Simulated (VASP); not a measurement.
# BN: G0W0 on PBE

BN, P6_3/mmc (no. 194), 4 atoms in the cell. PBE, GW; PAW potentials N_GW, B_GW (PBE set).

GW scheme: G0W0; Iterations: 1; Orbital cutoff (eV): 450; Response cutoff (eV): 300; Empty bands, in units of the plane waves under the response cutoff: 1.5; Frequency points: 96.

## Input

INCAR.step1:
```
SYSTEM = BN
PREC = Accurate
ENCUT = 450
ISMEAR = 0
SIGMA = 0.05
LASPH = .True.
LREAL = .False.
GGA = PE
ALGO = Normal
EDIFF = 1E-8
NELM = 150
LWAVE = .True.
LCHARG = .False.
```

INCAR.step2, as INCAR.step1 but for:
```
- ALGO = Normal
- NELM = 150
+ ALGO = Exact
+ NELM = 1
+ ISTART = 1
+ NBANDS = 640
+ LOPTICS = .True.
```

INCAR.step3:
```
SYSTEM = BN
PREC = Accurate
ENCUT = 450
ISMEAR = 0
SIGMA = 0.05
LASPH = .True.
LREAL = .False.
GGA = PE
ALGO = EVGW0
NBANDS = 640
NBANDSGW = 12
ENCUTGW = 300
NOMEGA = 96
PRECFOCK = Normal
ISTART = 1
LWAVE = .False.
LCHARG = .False.
NELMGW = 1
```

KPOINTS:
```
Automatic mesh
0
Gamma
  6 6 2
  0 0 0
```

POSCAR:
```
BN
1.0
    2.4982400000      0.0000000000      0.0000000000
   -1.2491200000      2.1635393048      0.0000000000
    0.0000000000      0.0000000000      6.6357000000
N B
2 2
Direct
    0.6666666667      0.3333333333      0.2500000000
    0.3333333333      0.6666666667      0.7500000000
    0.6666666667      0.3333333333      0.7500000000
    0.3333333333      0.6666666667      0.2500000000
```

Commands (each step's output is kept before the next begins):
```
cat potpaw_PBE.64/N_GW/POTCAR potpaw_PBE.64/B_GW/POTCAR > POTCAR
cp INCAR.step1 INCAR
mpirun -np 4 vasp_std > vasp.out
cp INCAR.step2 INCAR
mpirun -np 4 vasp_std > vasp.out
cp INCAR.step3 INCAR
mpirun -np 4 vasp_std > vasp.out
```

## Result

- Quasiparticle gap on the mesh (eV): 6.01
- Gap of the starting point on the mesh (eV): 4.29
- Quasiparticle gap at the zone centre (eV): 8.18
- Starting gap at the zone centre (eV): 6.55
- Correction of the gap between the band edges on the mesh (eV): 1.72
- Shift of the valence top (eV): -1.16
- Shift of the conduction bottom (eV): 0.56
- Z of the valence top at the zone centre: 0.79

Levels near the gap:

| k point | band | start (eV) | quasiparticle (eV) |
|---|---|---|---|
| 0 0 0 | 5 | 1.02 | -0.46 |
| 0 0 0 | 6 | 1.02 | -0.46 |
| 0 0 0 | 7 | 1.06 | -0.42 |
| 0 0 0 | 8 | 1.06 | -0.42 |
| 0 0 0 | 9 | 7.61 | 7.76 |
| 0 0 0 | 10 | 12.70 | 13.49 |
| 0 0 0 | 11 | 13.96 | 15.39 |
| 0 0 0 | 12 | 13.96 | 15.39 |
| 0.5 0 0 | 5 | -1.81 | -3.43 |
| 0.5 0 0 | 6 | -1.74 | -3.36 |
| 0.5 0 0 | 7 | 0.90 | -0.39 |
| 0.5 0 0 | 8 | 1.91 | 0.72 |
| 0.5 0 0 | 9 | 6.64 | 7.20 |
| 0.5 0 0 | 10 | 8.02 | 8.80 |
| 0.5 0 0 | 11 | 11.95 | 12.70 |
| 0.5 0 0 | 12 | 12.38 | 13.26 |
| 0.3333 0.3333 0.5 | 5 | -4.82 | -6.70 |
| 0.3333 0.3333 0.5 | 6 | -4.82 | -6.70 |
| 0.3333 0.3333 0.5 | 7 | 2.35 | 1.19 |
| 0.3333 0.3333 0.5 | 8 | 2.35 | 1.19 |
| 0.3333 0.3333 0.5 | 9 | 7.02 | 7.70 |
| 0.3333 0.3333 0.5 | 10 | 7.02 | 7.70 |
| 0.3333 0.3333 0.5 | 11 | 14.39 | 14.63 |
| 0.3333 0.3333 0.5 | 12 | 14.39 | 14.63 |

VASP 6.6.1 took 637 s on 4 cores (Intel Xeon Platinum 8259CL @ 2.50GHz (Skylake/Cascade Lake)), a shared host.
